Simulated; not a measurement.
Method: DFT PBE, scalar-relativistic, plane waves, PAW. All cells share a 420 eV cutoff and Γ-centred k meshes spaced about 0.3 Å⁻¹ or finer (0.25 for metals, 2π included). No spin polarisation.

All energies are static (0 K, no zero-point motion).

Compare these two cells of Be₄ZnTe, each relaxed at this level.

A.

```xyz
6
Lattice="2.1526 -5.4602 0.0000 2.1526 5.4602 0.0000 0.0000 0.0000 3.7765" Properties=species:S:1:pos:R:3 pbc="T T T"
Be    2.1526   -2.8867    0.0000
Be    2.1526    2.8867    0.0000
Be    1.0763   -2.7301    1.8883
Be    1.0763    2.7301    1.8883
Zn    2.1526    0.0000    1.8883
Te    0.0000    0.0000    0.0000
```

B.

```xyz
12
Lattice="3.8420 0.0000 0.0000 -1.9210 3.3273 0.0000 0.0000 0.0000 14.2446" Properties=species:S:1:pos:R:3 pbc="T T T"
Be    0.6398    3.3080   11.5808
Be   -1.2638    2.2274   11.5808
Be    0.6239    1.1192   11.5808
Be    0.0000    0.0000    9.7412
Be    3.1848    1.0999    2.6637
Be    1.2971    2.2081    2.6637
Be    1.2812    0.0193    2.6637
Be    0.0000    0.0000    4.5034
Zn    1.9210    1.1091   13.6061
Zn    0.0000    2.2182    0.6384
Te    1.9210    1.1091    8.8506
Te    0.0000    2.2182    5.3940
```

Question: Which would you expect to be lower, and how large is the difference?

Answer: B is lower, by 143 meV/atom. A has space group Cmmm (No. 65), 14.8 Å³/atom and no gap on its mesh; B has space group P-3 (No. 147), 15.2 Å³/atom and no gap. Counting Be or Zn atoms around Te (for each partner element, those within 1.25 times its shortest distance or 1.15 times the sum of covalent radii, where it is the nearest in units of that sum or under 1.3), A has Te 6 and B has Te 3. Even the lower one lies +0.19 eV/atom against the reference forms of the elements (uncorrected), so neither is stable at this level. In A, Be on a site of symmetry m2m is surrounded by 6 Be at 2.18 Å and 1 Te at 2.57 Å; Zn has 4 Te at 2.86 Å, 4 Be at 2.93 Å and 4 Be at 3.45 Å; Te has 2 Be at 2.57 Å and 4 Zn at 2.86 Å; 1 more site not described. In B, Be on a site of symmetry 1 is surrounded by 7 Be at 2.19–2.25 Å and 1 Zn at 2.41 Å; Zn has 3 Be at 2.41 Å and 3 Zn at 2.56 Å; Te has 3 Be at 2.39 Å; 1 more site not described. Both come from trial cells of a structure search, whose lowest cell (Cm, 14.6 Å³/atom) lies 54 meV/atom below the lower of the two.

These runs have no spin–orbit coupling, which can matter for Te. Cells relaxed within their symmetry can be saddle points. Some candidate types were left out of the draw beforehand, so a known form may be missing.

Time and hardware: 3 of the runs behind this (PBE cell relaxation; inputs of 6 to 12 atoms) needed 34 s to 2.3 min of wall time each, on one thread of Intel Xeon 6975P-C (Granite Rapids). Launch command: `dft run input.yaml --threads 1 --pin off --max-ram 2560MiB --backend cpu --events-out ev --progress --plain --runs-dir out`. The hosts were shared, so the times are rough. The program was a development build.
